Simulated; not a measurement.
# LiH: the change of phonon entropy with temperature

Harmonic vibrational free energy, entropy and heat capacity at constant volume, per atom, from the force constants of a q mesh, imaginary modes left out; plane waves with PAW datasets, Gamma-centred k mesh. The results are calculated, by an electronic-structure code.

Structure of every row (space group P6_3/mmc, No. 194):
```
cell vectors (Å)
   2.7811     0.0000     0.0000
  -1.3906     2.4085     0.0000
   0.0000     0.0000     4.8843
atoms (fractions of the cell vectors)
Li  0.00000  0.00000  0.00000
Li  0.00000  0.00000  0.50000
H   0.66667  0.33333  0.25000
H   0.33333  0.66667  0.75000
```

Settings of every row: functional PBE; dispersion none; spin none; wave cutoff 420 eV; k mesh 12x12x6; occupations fixed; smearing width 0 eV; pressure 0 GPa; phonon method linear response; q mesh 3x3x2.

Limits: coarse q mesh; phonon interpolation lacks quadrupole term; the cell comes from a prototype or a list of computed structures and needn't be the stable phase.

| row | temperature (K) | phonon entropy (kB/atom) | phonon free energy (meV/atom) | phonon heat capacity (kB/atom) |
| --- | --- | --- | --- | --- |
| 1 | 200 | 0.705 | 105 | 1.134 |
| 2 | 300 | 1.273 | 96.4 | 1.676 |
| 3 | 400 | 1.811 | 83.1 | 2.06 |
| 4 | 500 | 2.3 | 65.4 | 2.317 |
| 5 | 600 | 2.739 | 43.6 | 2.488 |
| 6 | 700 | 3.132 | 18.3 | 2.605 |
| 7 | 800 | ? | ? | ? |
| 8 | 900 | 3.805 | -41.7 | 2.747 |
| 9 | 1000 | 4.097 | -75.7 | 2.792 |

Question: what phonon entropy should row 7 give?

Worked fit of phonon entropy. Entropy rises as the heat capacity times the change of ln T, so take t = ln(T / 300 K). The shown rows have t = -0.4055, 0, 0.2877, 0.5108, 0.6931, 0.8473, 1.0986, 1.204. Least squares give phonon entropy = 1.2917 + 1.69482 × t + 0.53837 × t² kB/atom; a straight line predicts inner rows, each left out in turn, worse (root mean square 0.13 against 0.017 kB/atom). The rows lie off it by 0.012, -0.019, -0.013, 0.002, 0.014, 0.018, 0.002, -0.016 (root mean square 0.013 kB/atom), a smooth pattern that one more power would take up: the form is only approximate. The slope at t = 0, 1.69 kB/atom, estimates the heat capacity at 300 K. The withheld row has t = 0.9808, so the fit gives 1.2917 + 1.69482 × (0.9808) + 0.53837 × (0.9808)² = 3.472 kB/atom.

The calculation gave 3.485 kB/atom. The fit lies 0.013 kB/atom (0.38 % of the column's range) below it; its largest miss of a shown row is 0.019 kB/atom.

The other values of row 7: phonon free energy -10.2 meV/atom; phonon heat capacity 2.688 kB/atom.

Run time: the PBE phonon run behind this needed 83 s on one thread of Intel Xeon 6975P-C (Granite Rapids), with a peak memory of 0.66 GiB. The command was `dft run input.yaml --threads 1 --pin off --max-ram 2048MiB --backend cpu --events-out ev --progress --plain --runs-dir out`. The host was shared, and the program was a development build.
